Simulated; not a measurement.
ReF3 in the ReO3-type structure

The computed numbers are results of PBE, scalar-relativistic (collinear spin) in a plane-wave PAW code at 420 eV, 10×10×10 k-mesh, Gaussian smearing of 0.05 eV. The datasets are the program's generated set soft_2.

```
Re F
1.0
     4.07274    0.00000    0.00000
     0.00000    4.07274    0.00000
     0.00000    0.00000    4.07274
Re F
1 3
Direct
  0.00000 0.00000 0.00000
  0.50000 0.00000 0.00000
  0.00000 0.00000 0.50000
  0.00000 0.50000 0.00000
```

The structure was built from a prototype; whether the compound forms in it isn't claimed. The ideal cubic cell shuts out tilts of the octahedra, which such structures often take.

Magnetic state: ferromagnetic, site spin moments Re 1.03; F 0.09 μB.

The run above is the reference. The same cell was run again with other input settings; several of them aren't fit for production, so the rows show the settings' effect and aren't properties of the material.

```tsv
keys changed	outcome	ΔE (meV/atom)	P (GPa)	gap on the mesh (eV)	cell moment (μB)	largest force component (eV/Å)	SCF iterations	rough core-seconds	new warnings
none (reference)	converged	0.0	0.0	metal	2.00	0.000	–	–	–
scf.lower_state_search: "light"	converged	0.0	0.0	metal	2.00	0.000	10	12	–
accuracy: "medium"	converged	0.0	0.0	metal	2.00	0.000	10	9	–
```

These changes also left energy (to 0.1 meV/atom), pressure, gap, moment and forces as in the reference: scf.mixing.preconditioner: "none" | basis.ecutrho_ratio: 4 → 12.

ΔE is the energy with the smearing extrapolated to zero. It is left out where the change alters the Hamiltonian or the spin treatment. The varied runs start from atomic densities (corrected by the program's trained start where that serves), with the default search for lower states unless a row changes it, while the reference went on from a saved state, so a magnet may end in another state whatever the setting.

**Question.** What happens with these changes: hamiltonian.hubbard: {"sites": [{"species": "Re", "l": "d", "u_eff": 1.0}], "double_counting": "amf"}; scf.occupations.method: "gaussian" → "fermi_dirac"; basis.ecutrho_ratio: 4 → 6?

**Answer.** outcome converged, P (GPa) 0.3, gap on the mesh (eV) metal, cell moment (μB) 2.00, largest force component (eV/Å) 0.000, SCF iterations 18, rough core-seconds 90, new warnings filled band counts differ across k points.

**Question.** What happens with these changes: basis.ecutwfc: 420 → "200 eV"; hamiltonian.pseudopotentials: {"kind": "paw", "source": "jth"}; accuracy: "medium"?

**Answer.** outcome converged, P (GPa) 11.4, gap on the mesh (eV) metal, cell moment (μB) 1.82, largest force component (eV/Å) 0.000, SCF iterations 13, rough core-seconds 5, new warnings cutoff below recommended; radial quadrature taken.

Other pseudopotential files need their own cutoff; where it is too low, pressure and moments show the cutoff and not the files.

3 further runs (cut off, refused for memory, with changed atoms or starts, or in doubt) are left out.

Of the reference: Scalar-relativistic only: spin–orbit splittings of the heavy atoms' levels are missing. The program warned that the potential is rough where the density is thin (voids or gaps), so long spacings are poorly fixed. Site moments are of spin, integrated over atomic spheres. Compounds of this kind are often insulators, so the metal found may come from the functional, which lacks a U or exact exchange, or from the structure.

Hardware used for the timed runs behind this: 2 threads of Arm Neoverse V2. The hosts were shared, and the program was a development build.
